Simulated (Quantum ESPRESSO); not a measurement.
Set up this calculation in Quantum ESPRESSO 7.5, as an ASE script.

| Property | Result |
| --- | --- |
| Task | single point |
| Functional | PBE |
| Potentials or basis | SSSP 1.3 efficiency PBE |
| Cutoff | 748 eV |
| Density cutoff | 5987 eV |
| k mesh | 8 × 8 × 6 |
| Occupations | fermi-dirac, width 0.05 eV |
| Spin | no spin polarisation |
| Mixing beta | 0.5 |
| Most SCF iterations | 120 |
| SCF threshold | 8e-10 Ry |

The structure of CuO lies in CuO.cif:

```cif
data_CuO
_cell_length_a 3.17549550
_cell_length_b 3.17549550
_cell_length_c 4.64953187
_cell_angle_alpha 90.00000000
_cell_angle_beta 90.00000000
_cell_angle_gamma 90.00000000
_space_group_name_H-M_alt 'P4/nmm'
_space_group_name_Hall 'P 4ab 2ab -1ab'
_space_group_IT_number 129
loop_
_space_group_symop_operation_xyz
'x,y,z'
'-y+1/2,x+1/2,z'
'-x,-y,z'
'y+1/2,-x+1/2,z'
'x+1/2,-y+1/2,-z'
'-y,-x,-z'
'-x+1/2,y+1/2,-z'
'y,x,-z'
'-x+1/2,-y+1/2,-z'
'y,-x,-z'
'x+1/2,y+1/2,-z'
'-y,x,-z'
'-x,y,z'
'y+1/2,x+1/2,z'
'x,-y,z'
'-y+1/2,-x+1/2,z'
loop_
_atom_site_label
_atom_site_type_symbol
_atom_site_symmetry_multiplicity
_atom_site_Wyckoff_symbol
_atom_site_fract_x
_atom_site_fract_y
_atom_site_fract_z
_atom_site_occupancy
Cu1 Cu 2 a 0.0000000000 0.0000000000 0.0000000000 1
O1 O 2 c 0.5000000000 0.0000000000 0.2670000000 1
```

The cell was built by a generator and needn't be a form met in nature.

One way to write it, as run:

run.py

```python
import numpy as np
from ase.calculators.espresso import Espresso, EspressoProfile
import spglib
from ase import Atoms
from ase.io import read

atoms = read('CuO.cif')
cell, pos, num = spglib.standardize_cell((atoms.cell[:], atoms.get_scaled_positions(), atoms.numbers), to_primitive=True, symprec=1e-4)
atoms = Atoms(numbers=num, cell=cell, scaled_positions=pos, pbc=True)

input_data = {
    'control': {'calculation': 'scf', 'prefix': 'pwscf', 'outdir': './tmp', 'tprnfor': True, 'tstress': True, 'disk_io': 'nowf'},
    'system': {'ecutwfc': 55.0, 'ecutrho': 440.0, 'nbnd': 25, 'occupations': 'smearing', 'smearing': 'fd', 'degauss': 0.00367493},
    'electrons': {'conv_thr': 8e-10, 'electron_maxstep': 120, 'mixing_beta': 0.5},
}
pseudopotentials = {'O': 'O.pbe-n-kjpaw_psl.0.1.UPF', 'Cu': 'Cu.paw.z_11.ld1.psl.v1.0.0-low.upf'}
profile = EspressoProfile(command='pw.x', pseudo_dir='pseudo')
dft = Espresso(profile=profile, input_data=input_data, pseudopotentials=pseudopotentials, kpts=(8, 8, 6), koffset=(0, 0, 0))
atoms.calc = dft

print(f'energy {atoms.get_potential_energy():.8f} eV')
print('forces (eV/A)')
print(np.round(atoms.get_forces(), 6))
print('stress (eV/A^3, Voigt)')
print(np.round(atoms.get_stress(), 8))
print(f'Fermi level {dft.get_fermi_level():.4f} eV')
```

Potentials or basis: SSSP 1.3 efficiency PBE.

Command:

```console
$ OMP_NUM_THREADS=1 python run.py
```

Results of the run:

| Item | Value |
| --- | --- |
| Pressure | 16.8 GPa |
| Largest force | 0.884 eV/Å |
| Band gap on the k mesh | none (metal or under the smearing width) |

Caveat: so large a pressure means that the cell lies far from this level's equilibrium, or that cutoff or potentials fall short; the run has no spin polarisation; semilocal functionals often make such compounds metallic where correlation or magnetic order opens a gap, which also shifts bond lengths.

It took 51 s on 1 thread of Arm Neoverse V2, with other jobs on the host, peak memory 0.27 GiB.
